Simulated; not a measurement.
The calculation used DFT PBE, scalar-relativistic, plane waves, PAW. All cells share a 420 eV cutoff and Γ-centred k meshes spaced about 0.3 Å⁻¹ or finer (0.25 for metals, 2π included). No spin polarisation.

These are static total energies at zero pressure.

Compare these two cells of Mg3Ge3N2, each relaxed at this level.

A.

```yaml
crystal:
  lattice:
    - [1.61628, 0.93316, 13.86166]
    - [-1.61628, 0.93316, 13.86166]
    - [0.00000, -1.86632, 13.86166]
  atoms:
    - { symbol: Mg, position: [0.71961, 0.71961, 0.71961] }
    - { symbol: Mg, position: [0.28039, 0.28039, 0.28039] }
    - { symbol: Mg, position: [0.00000, 0.00000, 0.00000] }
    - { symbol: Ge, position: [0.88257, 0.88257, 0.88257] }
    - { symbol: Ge, position: [0.11743, 0.11743, 0.11743] }
    - { symbol: Ge, position: [0.50000, 0.50000, 0.50000] }
    - { symbol: N, position: [0.36586, 0.36586, 0.36586] }
    - { symbol: N, position: [0.63414, 0.63414, 0.63414] }
```

B.

```yaml
crystal:
  lattice:
    - [3.23276, 0.00000, 0.00000]
    - [-1.61638, 2.79966, 0.00000]
    - [0.00000, 0.00000, 13.97060]
  atoms:
    - { symbol: Mg, position: [0.66667, 0.33333, 0.15577] }
    - { symbol: Mg, position: [0.33333, 0.66667, 0.84423] }
    - { symbol: Mg, position: [0.00000, 0.00000, 0.00000] }
    - { symbol: Ge, position: [0.66667, 0.33333, 0.65283] }
    - { symbol: Ge, position: [0.33333, 0.66667, 0.34717] }
    - { symbol: Ge, position: [0.00000, 0.00000, 0.50000] }
    - { symbol: N, position: [0.33333, 0.66667, 0.09652] }
    - { symbol: N, position: [0.66667, 0.33333, 0.90348] }
```

Question: Which form is favoured at zero pressure, and by what margin per atom?

Answer: They are level within the accuracy (1 meV/atom apart, with A the lower in these runs). A has space group R-3m (No. 166), 15.7 Å³/atom and no gap on its mesh; B has space group P-3m1 (No. 164), 15.8 Å³/atom and no gap. In A, Mg on a site of symmetry 3m has 3 N at 2.05 Å, 3 Mg at 2.89 Å, 6 Mg at 3.23 Å and 3 Ge at 3.27 Å; around Ge on a site of symmetry 3m lie 3 Ge at 2.77 Å, 6 Ge at 3.23 Å and 3 Mg at 3.27 Å; N is surrounded by 3 Mg at 2.05 Å and 3 Mg at 2.31 Å; 2 more sites not described. In B, Mg on a site of symmetry 3m is surrounded by 3 N at 2.04 Å, 3 Mg at 2.87 Å, 6 Mg at 3.23 Å and 3 Ge at 3.26 Å; Ge on a site of symmetry 3m has 3 Ge at 2.84 Å, 6 Ge at 3.23 Å, 3 Mg at 3.26 Å and 1 N at 3.50 Å; N has 3 Mg at 2.04 Å, 3 Mg at 2.30 Å, 9 N at 3.23–3.28 Å and 1 Ge at 3.50 Å; 2 more sites not described. Both come from trial cells of a structure search.

The k mesh leaves some 4 meV/atom of noise in the energy of each metallic cell. With atoms moved at random, B came back. A had no clear such test and can be a saddle point.

The two cells are best read as stacking variants of one layered structure, with no energetic preference between them established. In both, the coordinates give Mg-N-Mg-N-Mg slabs alternating with three-layer Ge slabs. What changes is the registry at the interface: the outer Ge layer sits above the inner Mg in A but above N in B. The short Mg-N contacts barely change, and the Mg-Ge contacts are too long for strong bonds, which probably explains why the shift costs so little.

Counting Mg as divalent and N as a nitride ion balances the charge within the nitride slab and leaves Ge formally neutral. The Ge-Ge contacts are well beyond the usual single-bond length, so this Ge resembles a dense metallic layer more than the tetrahedral covalent network of the element. This suggests that the states closing the gap are mainly Ge p in character. Whether either stacking would survive against separation into magnesium nitride and elemental germanium remains open.

Of two of the runs behind this (PBE cell relaxation; inputs of 8 atoms), the shorter took 4.4 min of wall time and the longer 10 min, on one thread of Intel Xeon at 2.5 GHz (Skylake/Cascade Lake). Launch command: `dft run input.yaml --threads 1 --pin off --max-ram 2560MiB --backend cpu --events-out ev --progress --plain --runs-dir out`. The hosts were shared, so the times are rough. The program was a development build.
